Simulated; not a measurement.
All numbers below come from DFT PBE, scalar-relativistic, plane waves, PAW. All cells share a 420 eV cutoff and Γ-centred k meshes spaced about 0.3 Å⁻¹ or finer (0.25 for metals, 2π included). No spin polarisation.

Relaxed structures of Ta₂SiN₂, with energies over the first row. Coordination counts N atoms around Si and Ta (those within 1.25 times the shortest such distance or 1.15 times the sum of covalent radii; the shortest distance is added where it is long for a bond; a slash parts the counts of unlike sites).

| # | form | sites | V (Å³/atom) | coordination | ΔE (meV/atom) |
| --- | --- | --- | --- | --- | --- |
| 1 | P6_3/mmc | Ta 4f; Si 2b; N 4f | 13.4 | Ta 4, Si 6 from 3.1 Å | 0 |
| 2 | F222 | Ta 8g; Si 4a; N 8h | 12.7 | Ta 2, Si 4 | 22 |
| 3 | Pmmn | Ta 2b, 2a; Si 2b; N 2b, 2a | 14.0 | Ta 3/5, Si 1 | 33 |
| 4 | ThCr2Si2 type, I4/mmm | Ta 4e; Si 2a; N 4d | 13.3 | Ta 4, Si 8 from 3.2 Å | 120 |

A further structure, relaxed alike:

```cif
data_structure
_symmetry_space_group_name_H-M 'P-3m1'
_symmetry_Int_Tables_number 164
_cell_length_a 3.4622
_cell_length_b 3.4622
_cell_length_c 6.5088
_cell_angle_alpha 90.000
_cell_angle_beta 90.000
_cell_angle_gamma 120.000
_cell_volume 67.57
loop_
_atom_site_label
_atom_site_type_symbol
_atom_site_symmetry_multiplicity
_atom_site_Wyckoff_symbol
_atom_site_fract_x
_atom_site_fract_y
_atom_site_fract_z
_atom_site_occupancy
Ta1 Ta 2 d 0.33333 0.66667 0.29132 1
Si1 Si 1 a 0.00000 0.00000 0.00000 1
N1 N 2 d 0.33333 0.66667 0.62699 1
```

Problem. Where does it fall in the ranking, and at what energy?

Solution. It falls between rows 3 and 4, 56 meV/atom above row 1, with space group P-3m1 (No. 164) and 13.5 Å³/atom. The shortest distance is 2.07 Å (Ta–N) in this cell and 2.08 Å (Ta–N) in row 1. Ta has 4 N at 2.07–2.18 Å and 3 Si at 2.76 Å; Si has 6 Ta at 2.76 Å and 6 N at 3.14 Å; around N lie 4 Ta at 2.07–2.18 Å, 3 N at 2.59 Å and 3 Si at 3.14 Å.

The k mesh leaves some 4 meV/atom of noise in the energy of each metallic cell. These runs have no spin–orbit coupling, which can matter for Ta. A magnetic state wasn't ruled out in cells without spin, among them F222. Trial moments fell under 0.15 μB along the way in P6_3/mmc, F222, Pmmn, P-3m1 and I4/mmm; another start might hold them. With atoms moved at random, row 1 came back. Row 2, row 3, row 4 and the further cell had no clear such test and can be saddle points.

Wall times, where recorded: PBE single point (10 runs, 5 to 10 atoms), 27 s to 1.8 min each on one thread; PBE cell relaxation (5 runs, 5 to 10 atoms), 2.9 to 11 min each on one thread; PBE phonon run, 9 min on 3 threads. They ran on Intel Xeon at 2.5 GHz (Skylake/Cascade Lake). Launch command of the longest: `dft run input.yaml --threads 1 --pin off --max-ram 2560MiB --backend cpu --events-out ev --progress --plain --runs-dir out`. This isn't a like-for-like benchmark. The hosts were shared with other jobs. The program was a development build.
